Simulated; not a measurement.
Theory: DFT PBE, scalar-relativistic, plane waves, PAW. All cells share a 420 eV cutoff and Γ-centred k meshes spaced at most about 0.3 Å⁻¹ (about 0.25 or finer for metals, 2π included). Collinear spin in cells that started with moments and kept them past the coarse steps, no spin elsewhere.

Temperature and zero-point effects are left out. All come from trial cells, and lower structures may exist.

**Question.** These unrelaxed guesses for Sr3N are each relaxed within their symmetry. Order them by the energy at which they end, lowest first.
A.

Space group Pm-3n (No. 223). a = 5.862 Å, b = 5.862 Å, c = 5.862 Å, α = 90.00°, β = 90.00°, γ = 90.00°
```tsv
atom	site	symmetry	x	y	z
Sr	6c	-4m.2	0.5000	0.2500	0.0000
N	2a	m-3.	0.5000	0.5000	0.5000
```

B.

Space group Fm-3m (No. 225). a = 8.013 Å, b = 8.013 Å, c = 8.013 Å, α = 90.00°, β = 90.00°, γ = 90.00°
```
atom  site  symmetry       x       y       z
  Sr    8c      -43m  0.2500  0.7500  0.7500
  Sr    4b      m-3m  0.5000  0.0000  0.0000
   N    4a      m-3m  0.0000  0.0000  0.0000
```

**Answer.** A (ends in Pm-3n, A15 type, 0 meV/atom), B (ends in Fm-3m, BiF3 (D0_3) type, 121 meV/atom). Even the lowest end lies +0.97 eV/atom against the elements.

In Fm-3m an odd number of electrons in the primitive cell allows no gap without spin; a larger cell or a magnetic state could open one. The magnetic state reached may not be the lowest. Cells relaxed within their symmetry can be saddle points. Some structure types and database cells were kept out of the candidates from the start, so a known form may be missing.

Time and hardware: of two of the runs behind this (PBE cell relaxation; inputs of 4 to 8 atoms), the shorter took 12 s of wall time and the longer 2 min, on one thread of Intel Xeon at 2.8 GHz (Skylake/Cascade Lake). Launch command: `dft run input.yaml --threads 1 --pin off --max-ram 2560MiB --backend cpu --events-out ev --progress --plain --runs-dir out`. The hosts were shared with other jobs. The program was a development build.
